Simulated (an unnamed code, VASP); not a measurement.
# Two plane-wave programs on SnSe2

File INCAR:

```
ALGO     = Normal         # electronic algorithm
DIPOL    = 0.5 0.5 0.295
EDIFF    = 1E-6           # SCF threshold, eV
ENCUT    = 520            # plane-wave cutoff, eV
IDIPOL   = 3            
ISIF     = 2              # what is computed and relaxed
ISMEAR   = -1             # smearing method
LASPH    = True           # aspherical terms in the spheres
LCHARG   = True           # write CHGCAR
LDIPOL   = True         
LELF     = True           # ELF
LREAL    = False          # projectors in reciprocal space
LVACPOTAV= True         
LVHAR    = True         
LWAVE    = False          # write WAVECAR
NBANDS   = 20             # bands
NELM     = 100            # most SCF steps
PREC     = Accurate       # precision mode
SIGMA    = 0.02           # smearing width, eV
```

KPOINTS

```
k-points
0
Gamma
  12 12 1
```

POSCAR

```
SnSe2
1.0
    3.7599180831      0.0000000000      0.0000000000
   -1.8799590415      3.2561845761      0.0000000000
    0.0000000000      0.0000000000     30.5319178408
Sn Se
1 2
Direct
    0.3333333333      0.6666666667      0.2947734907
    0.6666666667      0.3333333333      0.3505999524
    0.6666666667      0.3333333333      0.2389470291
```

Input for the unnamed code:

```yaml
crystal:
  lattice:
    - [3.7599180831, 0.0, 0.0]
    - [-1.8799590415, 3.2561845761, 0.0]
    - [0.0, 0.0, 30.5319178408]
  atoms:
    - { symbol: Sn, position: [0.3333333333, 0.6666666667, 0.2947734907] }
    - { symbol: Se, position: [0.6666666667, 0.3333333333, 0.3505999524] }
    - { symbol: Se, position: [0.6666666667, 0.3333333333, 0.2389470291] }
  periodic: [true, true, false]
kpoints:
  mp_grid: { grid: [12, 12, 1] }
  band_path:
    path:
      - [0.0, 0.0, 0.0]
      - [0.5, 0.0, 0.0]
      - [0.3333333333, 0.3333333333, 0.0]
      - [0.0, 0.5, 0.0]
    npoints: 1
hamiltonian:
  xc: lda
scf:
  occupations: { method: fermi_dirac, width: 0.02 }
  n_extra_bands: 4
output:
  forces: true
  stress: true
  eigenvalues: true
```

Alike in both runs: task single point; functional LDA; k mesh 12 × 12 × 1; occupations fermi-dirac, width 0.02 eV; no spin polarisation.

```csv
,VASP,unnamed code
version,VASP 6.6.1,unnamed code
potentials or method,"VASP PAW LDA potentials, release 64 (Sn_d, Se)","plane waves, PAW"
plane-wave cutoff (eV),520,420
valence electrons in the cell,26,46
```

```csv
,VASP,unnamed code,unnamed code less VASP
rms of the force components (eV/Å),0.054,0.064,+0.0108
```

Atom by atom the forces differ by 0.011 eV/Å (rms over components). The two sets of potentials don't hold the same shells in valence.

Cost of the runs:

|  | unnamed code | VASP |
| --- | --- | --- |
| wall time | 7.1 s | not given |
| run on | 2 threads | 1 core |
| processor | AMD EPYC 7R13 (Zen 3) | Intel Xeon Platinum 8559C (Emerald Rapids) |
| launch command | `dft run input.yaml --threads 2 --pin off --max-ram 20275MiB --backend cpu --events-out ev --progress --plain --runs-dir out` | `mpirun -np 1 vasp_std > vasp.out` |

Each time is that of a single run on a host shared with other jobs, which can slow it. A run may also have computed things that aren't shown. The unnamed code was a development build.
